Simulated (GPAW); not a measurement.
Crystal: GaF.

```xyz
2
Lattice="2.8877 0.0000 0.0000 0.0000 2.8877 0.0000 0.0000 0.0000 3.9161" Properties=species:S:1:pos:R:3 pbc="T T T"
Ga    0.0000    0.0000    0.0000
F     1.4438    1.4438    1.9581
```

The cell was built by a generator and needn't be a form met in nature.

* Program: GPAW 26.7.0
* Task: relaxation of cell and atoms
* Functional: RPBE
* Dispersion: D3(BJ)
* Potentials or basis: the program's PAW data sets (release 1.2.1) made for this functional
* Cutoff: 800 eV
* Basis: pw
* k mesh: 9 × 9 × 7
* Occupations: fermi-dirac, width 0.05 eV
* Spin: no spin polarisation

At the start: pressure -8.6 GPa; volume 16.33 Å³/atom.

How do energy, volume and symmetry change on relaxing?

Over 10 steps the energy falls by 177.4 meV/atom and the volume is 13.45 Å³/atom (-17.6 %); space group Pm-3m (No. 221, to 0.05 Å).

Step by step:
```tsv
step	energy change (eV)	largest force (eV/Å)	pressure (GPa)	volume (Å³)
1	0.0000	0.0000	-8.64	32.65
2	-0.0458	0.0000	-8.15	32.04
3	-0.2857	0.0000	-3.64	27.63
4	-0.2877	0.0000	5.15	24.89
5	-0.3105	0.0000	1.04	25.97
6	-0.3120	0.0000	1.09	25.97
7	-0.3458	0.0000	0.35	26.63
8	-0.3546	0.0000	-0.41	27.01
9	-0.3554	0.0000	-0.38	27.00
10	-0.3548	0.0000	-0.11	26.90
```

Final structure:
```xyz
2
Lattice="3.0036 0.0000 0.0000 0.0000 3.0036 0.0000 0.0000 0.0000 2.9812" Properties=species:S:1:pos:R:3 pbc="T T T"
Ga    0.0000    0.0000    0.0000
F     1.5018    1.5018    1.4906
```

Caveat: the data sets keep Ga 3d, Li 1s and Be 1s frozen, and some such compounds lay over 1.5 % in volume off other programs; the real-space grid changes only in steps as the cell moves; the volume moved by over 15 % at a fixed basis, so the end points are rough.

Timing: the RPBE+D3(BJ) cell relaxation behind this (2 atoms in its input) took 2.7 min of wall time on one thread of Arm Neoverse V1. The host was shared with other jobs, which can slow a run.
